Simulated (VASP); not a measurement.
A run of VASP 6.6.1 is set up as follows.

The input INCAR:

```
PREC = Accurate
ENCUT = 600
EDIFF = 1E-6
ISMEAR = 0
SIGMA = 0.05
LREAL = False
LASPH = True
NELM = 60
ALGO = Fast
ISIF = 3
LWAVE = False
LCHARG = False
IBRION = 2
NSW = 60
EDIFFG = -0.01
```

The input KPOINTS:

```
regular mesh
0
Gamma
  8 8 4
```

Contents of POSCAR:

```
Al2P3
1.0
    3.4877536800      0.0000000000      0.0000000000
    0.0000000000      3.4877536800      0.0000000000
    0.0000000000      0.0000000000      6.4630497400
Al P
2 3
Direct
    0.5000000000      0.0000000000      0.2560060200
    0.0000000000      0.5000000000      0.7439939800
    0.0000000000      0.0000000000      0.0000000000
    0.5000000000      0.0000000000      0.6316150300
    0.0000000000      0.5000000000      0.3683849700
```

Potentials or basis: VASP PAW LDA potentials, release 64 (Al, P).

Launch:

```sh
$ cat potpaw_LDA.64/Al/POTCAR potpaw_LDA.64/P/POTCAR > POTCAR
$ mpirun -np 1 vasp_std > vasp.out
```

What does it give for the band gap on the k mesh?

None (metal or under the smearing width).

Predict the relaxed volume.

16.10 Å³/atom.

What does it give for the relaxed cell?

a = 3.523 Å, b = 3.523 Å, c = 6.486 Å, α = 90.00°, β = 90.00°, γ = 90.00°.

What does it give for the space group after relaxing (to 0.05 Å)?

P-4m2 (No. 115).

The path:
```
step  energy change (eV)  largest force (eV/Å)  pressure (GPa)  volume (Å³)
   1              0.0000                0.3990            3.04        78.62
   2             -0.0290                0.2732           -1.55        82.06
   3             -0.0314                0.2979           -0.61        81.30
   4             -0.0461                0.2852           -0.59        81.24
   5             -0.0845                0.2057           -0.47        81.07
   6             -0.1238                0.2435           -0.06        80.71
   7             -0.1425                0.1074            0.03        80.48
   8             -0.1448                0.0481            0.15        80.36
   9             -0.1448                0.0536            0.14        80.37
  10             -0.1453                0.0136           -0.22        80.70
  11             -0.1454                0.0121           -0.13        80.60
  12             -0.1453                0.0183            0.18        80.37
  13             -0.1454                0.0052            0.00        80.51
```

Timing: the LDA cell relaxation behind this (5 atoms in its input) needed 3 min of wall time on one MPI rank of AMD EPYC 9R45 (Zen 5). The host was shared with other jobs.
